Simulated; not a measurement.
**Notes on Rb3Sb**

```yaml
crystal:
  lattice:
    - [3.13539, 5.43066, 0.00000]
    - [-3.13539, 5.43066, 0.00000]
    - [0.00000, 0.00000, 11.12921]
  atoms:
    - { symbol: Sb, position: [0.33330, 0.33340, 0.25000] }
    - { symbol: Sb, position: [0.66660, 0.66670, 0.75000] }
    - { symbol: Rb, position: [0.00000, 0.00000, 0.25000] }
    - { symbol: Rb, position: [0.00000, 0.00000, 0.75000] }
    - { symbol: Rb, position: [0.33330, 0.33340, 0.58300] }
    - { symbol: Rb, position: [0.66660, 0.66670, 0.08300] }
    - { symbol: Rb, position: [0.33330, 0.33340, 0.91700] }
    - { symbol: Rb, position: [0.66670, 0.66670, 0.41700] }
```

The numbers come from plane-wave PAW DFT: r2SCAN, no spin polarisation, 500 eV, 6×6×3 Γ-centred k points, fermi-dirac occupations (width 0.1 eV). Nothing was relaxed.

Formation energy: -0.51 eV an atom against the elements' usual phases (free molecules for gases, crystals otherwise, with no correction for O₂ or N₂), so it is bound against them; other compounds may still compete. Relaxing would lower it.
Electronic structure: Counting bands on this mesh leaves a gap of 0.48 eV, but it is narrow, so a finer mesh and a narrower smearing would have to settle it.
Charges: Bader charges in e: Rb +0.68, Sb -2.03. In the mean Rb gives up most and Sb takes most.
Stress: The pressure is 0.5 GPa (compression positive), so with the atoms held at these fractions the cell would first expand.
Forces: Nearly at rest: the largest force is 0.016 eV/Å.
Contacts: Sb–Rb at 3.62 Å: least valence density 0.08 e/Å³ and ELF 0.07 there. Rb–Rb at 3.72 Å: least valence density 0.03 e/Å³ and ELF 0.01 there, so no covalent bond. Both are smooth PAW fields, read partly inside the augmentation spheres.

Origin: a known structure type with other elements, at an estimated volume, so it need not be a known compound. Caveats: the gap is not wide against the smearing.

The run behind this (8 atoms in its input) needed 1.8 min of wall time on one thread (processor not recorded). The program was a development build.
